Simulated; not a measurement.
# Relaxing an invented KCaZn₄ structure

All numbers below come from DFT PBE, scalar-relativistic, plane waves, PAW. Cutoff 420 eV, Gaussian smearing, Γ-centred meshes. Cell and atoms relax first on a coarse mesh, the cell is then made exact in the group found at 0.06 to 0.08 Å, and last on a converged mesh; the steps can't lower the symmetry of their start. No spin polarisation.

The guess for KCaZn₄ was made by a generator: species swapped into a database cell of HfZrV4 (F-43m, No. 216), with Ca on the Zr sites, K on the Hf sites and Zn on the V sites. Lengths were set from tabulated atomic sizes, so they are only a guess.

Space group F-43m (No. 216). a = 7.991 Å, b = 7.991 Å, c = 7.991 Å, α = 90.00°, β = 90.00°, γ = 90.00°
| atom | site | symmetry | x | y | z |
| --- | --- | --- | --- | --- | --- |
| K | 4c | -43m | 0.2500 | 0.2500 | 0.2500 |
| Ca | 4a | -43m | 0.0000 | 0.0000 | 0.0000 |
| Zn | 16e | .3m | 0.8751 | 0.3751 | 0.1249 |

Energies over the elements count from the elements' standard structures at the same level, with no fitted energy shifts.

Question: Where does the relaxation end?

Answer: The symmetry stays F-43m (No. 216). The volume per atom grows by 4.4 %, from 21.3 to 22.2 Å³. The shortest distance goes from 2.82 Å (Zn–Zn) to 2.84 Å (Zn–Zn). The end is written in a standard setting, so origin, axes and order of atoms can differ from the start's. Conventional cell: a = 8.107 Å. K has 12 Zn at 3.36 Å and 4 Ca at 3.51 Å; around Ca lie 12 Zn at 3.36 Å and 4 K at 3.51 Å; Zn is surrounded by 6 Zn at 2.84–2.89 Å, 3 Ca at 3.36 Å and 3 K at 3.36 Å.

```
K Ca Zn
1.0
     0.00000    4.05369    4.05369
     4.05369    0.00000    4.05369
     4.05369    4.05369    0.00000
K Ca Zn
1 1 4
Direct
  0.75000 0.75000 0.75000
  0.00000 0.00000 0.00000
  0.37401 0.37401 0.37401
  0.87796 0.37401 0.37401
  0.37401 0.37401 0.87796
  0.37401 0.87796 0.37401
```

Question: Give its energy and gap.

Answer: The formation energy is −0.03 eV/atom. The gap on the 8×8×8 mesh of the 6-atom cell is 0 eV (a metal).

The formation energy is too near zero to say whether this cell lies below the elements.

The last run used Gaussian smearing of 0.10 eV. The k mesh leaves some 4 meV/atom of noise in the energy of each metallic cell. A structure relaxed within its symmetry needn't be a true minimum. Another cell of the same search, in P6/mmm, lies 75 meV/atom lower, so this cell isn't the stable form at this level.

Cost: 3 of the runs behind this (PBE cell relaxation; inputs of 6 atoms) took 13 s to 3.3 min of wall time each, on one thread of Arm Neoverse V1. Launch command: `dft run input.yaml --threads 1 --pin off --max-ram 2560MiB --backend cpu --events-out ev --progress --plain --runs-dir out`. The hosts were shared, so the times are rough. The program was a development build.
